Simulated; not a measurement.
Molecular dynamics on a 2×2×2 supercell (16 atoms) of BeTe (rocksalt), relaxed with r2SCAN. Forces come from PBEsol in a PAW code: Langevin thermostat and barostat (NPT), 2200 K, steps of 2 fs. Classical nuclei, no spin polarisation; a few dozen steps show the first response, not equilibrium. The structure comes from a prototype and may be hypothetical.

```yaml
crystal:
  lattice:
    - [0.0, 5.3664597543, 5.3664597543]
    - [5.3664597543, 0.0, 5.3664597543]
    - [5.3664597543, 5.3664597543, 0.0]
  atoms:
    - { symbol: Be, position: [0.0, 0.0, 0.0] }
    - { symbol: Te, position: [0.25, 0.25, 0.25] }
    - { symbol: Be, position: [0.0, 0.0, 0.5] }
    - { symbol: Te, position: [0.25, 0.25, 0.75] }
    - { symbol: Be, position: [0.0, 0.5, 0.0] }
    - { symbol: Te, position: [0.25, 0.75, 0.25] }
    - { symbol: Be, position: [0.0, 0.5, 0.5] }
    - { symbol: Te, position: [0.25, 0.75, 0.75] }
    - { symbol: Be, position: [0.5, 0.0, 0.0] }
    - { symbol: Te, position: [0.75, 0.25, 0.25] }
    - { symbol: Be, position: [0.5, 0.0, 0.5] }
    - { symbol: Te, position: [0.75, 0.25, 0.75] }
    - { symbol: Be, position: [0.5, 0.5, 0.0] }
    - { symbol: Te, position: [0.75, 0.75, 0.25] }
    - { symbol: Be, position: [0.5, 0.5, 0.5] }
    - { symbol: Te, position: [0.75, 0.75, 0.75] }
kpoints:
  mp_grid: { grid: [2, 2, 2] }
hamiltonian:
  xc: pbesol
scf:
  occupations: { method: fermi_dirac, width: 0.19 }
md:
  ensemble: npt_langevin
  temperature: 2200
  timestep: 2.0
  n_steps: 40
  initial_velocities: maxwell_boltzmann
  seed: 32
```

Run as `dft run input.yaml --threads 4 --pin off --max-ram 3686MiB --backend cpu --events-out ev --progress --plain --runs-dir out`. Wall time 2 min on 4 threads of Arm Neoverse V2, on a shared host; peak host memory 1.2 GiB.

```
step  t (fs)  T (K)  free energy F from step 0 (meV/atom)  kinetic energy (meV/atom)  pressure (GPa)  volume (Å³/atom)  largest force (eV/Å)
   0       0   2062                                   0.0                      266.6            0.39             19.32                  0.00
   1       2   1920                                   0.8                      248.2            0.33             19.32                  0.12
   2       4   2086                                   3.3                      269.6            0.57             19.33                  0.22
   3       6   1860                                   7.7                      240.4            0.62             19.34                  0.33
   4       8   1944                                  14.0                      251.3            0.98             19.35                  0.49
   5      10   2017                                  22.7                      260.7            1.46             19.35                  0.73
   6      12   1917                                  34.1                      247.8            1.91             19.36                  1.05
   7      14   1683                                  46.6                      217.5            2.30             19.37                  1.36
   8      16   1683                                  58.7                      217.6            2.88             19.38                  1.65
   9      18   1639                                  69.9                      211.8            3.45             19.39                  1.93
  10      20   1464                                  79.9                      189.3            3.90             19.40                  2.19
  11      22   1389                                  87.3                      179.5            4.35             19.41                  2.37
  12      24   1357                                  92.5                      175.5            4.76             19.43                  2.50
  13      26   1291                                  95.9                      166.9            5.07             19.45                  2.58
  14      28   1357                                  98.2                      175.4            5.42             19.47                  2.56
  15      30   1401                                 100.1                      181.1            5.72             19.50                  2.49
  16      32   1494                                 101.4                      193.2            5.98             19.52                  2.42
  17      34   1466                                 101.4                      189.5            6.06             19.55                  2.30
  18      36   1649                                 101.1                      213.2            6.25             19.59                  2.15
  19      38   1679                                 101.2                      217.0            6.35             19.62                  2.10
  20      40   1813                                 100.0                      234.3            6.45             19.65                  2.28
  21      42   1897                                  97.7                      245.3            6.45             19.68                  2.40
  22      44   1626                                  94.3                      210.2            6.13             19.71                  2.41
  23      46   1790                                  89.7                      231.3            6.01             19.76                  2.25
  24      48   1861                                  85.0                      240.6            5.79             19.80                  2.05
  25      50   1995                                  80.7                      257.9            5.59             19.85                  1.97
  26      52   2018                                  77.6                      260.8            5.26             19.90                  2.12
  27      54   2190                                  76.2                      283.1            5.02             19.96                  2.26
  28      56   2223                                  76.2                      287.3            4.70             20.01                  2.40
  29      58   2329                                  79.9                      301.0            4.53             20.07                  2.52
  30      60   2274                                  87.3                      294.0            4.36             20.12                  2.57
  31      62   2185                                  98.2                      282.4            4.26             20.18                  2.54
  32      64   1902                                 113.4                      245.9            4.12             20.23                  2.46
  33      66   1592                                 131.3                      205.8            4.04             20.29                  2.63
  34      68   1277                                 148.1                      165.1            3.99             20.35                  2.97
  35      70   1342                                 160.7                      173.5            4.13             20.39                  3.25
  36      72   1296                                 168.0                      167.5            4.11             20.44                  3.48
  37      74   1384                                 168.2                      178.9            4.08             20.48                  3.48
  38      76   1508                                 160.6                      195.0            3.95             20.52                  3.24
  39      78   1698                                 147.7                      219.5            3.79             20.56                  2.81
  40      80   1982                                 133.8                      256.2            3.70             20.60                  2.55
```

The temperature starts at 2062 K, is lowest at step 34 (1277 K, 68 fs) and ends at 1982 K. The atoms start on their lattice sites with kinetic energy alone, so much of it first passes into potential energy.

Positions (Å) and forces (eV/Å) at step 40:
```
cell (Å): 0.000 5.483 5.483; 5.483 0.000 5.483; 5.483 5.483 0.000
Be  -0.012  -0.163  -0.431    -0.301  -0.215   0.536
Te   2.999   2.609   2.826    -0.008   0.409   0.633
Be   2.517   3.041   0.213    -0.545   1.063   0.325
Te   5.507   5.636   2.657    -0.500  -1.683  -0.102
Be   2.111  -0.668   2.052     0.607  -0.503   0.072
Te   5.295   2.626   5.712     0.430   0.709  -0.739
Be   5.826   2.173   3.208    -0.009  -0.001   0.188
Te   7.919   5.433   5.596     0.511  -1.067  -0.147
Be   0.573   2.231   3.026     0.258   2.065   0.739
Te   2.759   6.237   5.687     0.419  -2.357  -0.886
Be   3.185   4.912   3.184    -1.300   0.583  -0.770
Te   5.528   8.301   5.459    -0.622   0.825  -0.847
Be   2.287   2.929   5.496     1.072  -0.411   0.087
Te   5.537   5.400   8.256     0.282  -0.589  -0.401
Be   4.614   4.757   4.686     0.150  -0.268   1.048
Te   8.145   7.927   7.909    -0.446   1.439   0.264
```
